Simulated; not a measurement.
## Two states of RbVF3

```
Rb F V
1.0
     4.21266   -0.02244    0.01266
    -0.02244    4.08299   -0.05695
     0.01266   -0.05695    4.14623
Rb F V
1 3 1
Cartesian
  3.9669 4.0236 -0.0213
  2.2241 1.8443 3.9390
  4.0240 1.9191 2.2325
  2.1475 4.0090 1.9607
  2.1095 1.8378 2.0921
```

The numbers come from plane-wave PAW DFT: PBE, 420 eV, 4×5×4 (shifted by 0.5, 0, 0 steps) k points, fermi-dirac occupations (width 0.1 eV). Nothing was relaxed.

State A: no moments (no spin polarisation). State B: V5 up (collinear spin).

Task: Compare the two self-consistent states.

Result: State B is lower by 294.7 meV an atom at zero smearing; in free energy at this smearing B lies -271.7 meV an atom from A.

| state | free energy (meV/atom) | largest moment in a small sphere (μB) | net moment (μB/cell) | gap on mesh (eV) | pressure (GPa) | largest force (eV/Å) |
| --- | --- | --- | --- | --- | --- | --- |
| A | 271.7 | 0.00 | 0.00 | metal | 8.1 | 3.30 |
| B | 0.0 | 1.98 | 3.00 | 0.90 | 11.5 | 3.65 |

Origin: a strained cell with displaced atoms, so it need not be a known compound. Caveats: an odd or shifted mesh can miss the band edges, so this level's true gap may be smaller; atoms or cell far from equilibrium; odd electron count without spin polarisation, so a magnetic state may lie lower; correlation that this level lacks may open a gap in such a compound; the k mesh is coarse if the cell is a metal.

Of two timed runs behind this (inputs of 5 atoms), the shorter needed 16 s of wall time and the longer 25 s, on one thread (processor not recorded). The program was a development build.
